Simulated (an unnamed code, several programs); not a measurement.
Wurtzite KCl (it has left that coordination), relaxed with r2SCAN in the unnamed code (plane waves, PAW): it is hexagonal, P6_3/mmc (No. 194); conventional cell a = 5.344 Å, c = 6.239 Å, 38.57 Å³ an atom. K is surrounded by 5 Cl at 3.09–3.12 Å; Cl is surrounded by 5 K at 3.09–3.12 Å. The cell was then scaled with its shape and fractional coordinates held, which makes it stiffer than a relaxed compression. No spin polarisation and no zero-point or thermal motion; the cell was built from a prototype and may be hypothetical.

```csv
V (Å³/atom),E (meV/atom)
36.260,7.33
38.574,0.00
39.732,1.39
40.889,5.43
```

(1) Pass a cubic E = c₀ + c₁u + c₂u² + c₃u³, with u = V − 38.864 Å³, through these points.

(2) Where is the minimum, and what bulk modulus follows?

(3) Predict the energy and the pressure at the withheld volume, 37.417 Å³.

## Answers

(1) c₀ = 0.07, c₁ = +0.575, c₂ = 1.141, c₃ = -0.0579 (meV and Å³).

(2) dE/du = 0 at u = -0.247, so V₀ = 38.62 Å³. B = V₀ d²E/dV² = 38.62 × (2c₂ + 6c₃u) = 38.62 × 2.367 = 91 meV/Å³, and 1 meV/Å³ is 0.16022 GPa: 15 GPa. A third-order Birch-Murnaghan fit to all five points gives 38.61 Å³ and 15 GPa.

(3) With u = -1.447: E ≈ 1.80 meV and P = −dE/dV ≈ +0.50 GPa. The run gives 1.78 meV and, from its stress, +0.49 GPa.

Run times: 5 of the runs behind this (r2SCAN single point; inputs of 4 atoms) took 4.6 to 4.8 s of wall time each (median 4.7 s), on 2 threads of Arm Neoverse V1. Launch command: `dft run input.yaml --threads 2 --pin off --max-ram 2764MiB --backend cpu --events-out ev --progress --plain --runs-dir out`. The hosts were shared, so the times are rough. The unnamed code was a development build.
